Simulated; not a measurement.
Computed with DFT PBE, scalar-relativistic, plane waves, PAW. All cells share a 420 eV cutoff and Γ-centred k meshes spaced at most about 0.3 Å⁻¹ (about 0.25 or finer for metals, 2π included). No spin polarisation in the final relaxations.

These are static total energies at zero pressure. All come from trial cells, and lower structures may exist.

**Question.** Which of these relaxed structures of Te2O is the lowest in energy?
A.

```
Te O
1.0
     3.07350    0.00000    0.00000
     0.00000    3.07350    0.00000
     0.00000    0.00000    6.48149
Te O
2 1
Direct
  0.50000 0.50000 0.76291
  0.50000 0.50000 0.23709
  0.00000 0.00000 0.50000
```

B.

```
Te O
1.0
     4.56650    0.00000    0.00000
     0.00000    4.56650    0.00000
     0.00000    0.00000    3.00213
Te O
2 1
Direct
  0.50000 0.00000 0.50000
  0.00000 0.50000 0.50000
  0.00000 0.00000 0.00000
```

C.

```
Te O
1.0
     7.08234    0.00000    0.00000
     0.00000    7.08234    0.00000
     0.00000    0.00000    3.03055
Te O
4 2
Direct
  0.79789 0.79789 0.50000
  0.70211 0.29789 0.00000
  0.29789 0.70211 0.00000
  0.20211 0.20211 0.50000
  0.50000 0.50000 0.00000
  0.00000 0.00000 0.50000
```

D.

```
Te O
1.0
     3.90547    0.00000    0.00000
    -1.95274    3.38224    0.00000
     0.00000    0.00000    4.81681
Te O
2 1
Direct
  0.33333 0.66667 0.19574
  0.66667 0.33333 0.80426
  0.00000 0.00000 0.50000
```

**Answer.** D. It has the anti-cadmium iodide type, space group P-3m1 (No. 164); the next, C, with space group P4_2/mnm (No. 136), lies 98 meV/atom higher. Counting O atoms around Te (those within 1.25 times the shortest such distance or 1.15 times the sum of covalent radii, 1.27 where that leaves under three; the shortest distance is added where it exceeds 1.18 times the sum of covalent radii), the lowest has Te 3 from 2.7 Å and the next has Te 1. The lowest holds Te–Te nets (shortest 2.94 Å); the next holds Te–Te chains (shortest 3.03 Å).

Weakly bound directions are ill-defined at this level, which has no dispersion term (P4_2/mnm), and this can change margins and order among such cells. These runs have no spin–orbit coupling, which can matter for Te. Cells relaxed within their symmetry can be saddle points. Some structure types and database cells were kept out of the candidates from the start, so a known form may be missing.

Cost: 4 of the runs behind this (PBE cell relaxation; inputs of 3 to 6 atoms) needed 1.8 to 7.8 min of wall time each, on one thread of Intel Xeon at 2.5 GHz (Skylake/Cascade Lake). Launch command: `dft run input.yaml --threads 1 --pin off --max-ram 2560MiB --backend cpu --events-out ev --progress --plain --runs-dir out`. The hosts were shared with other jobs. The program was a development build.
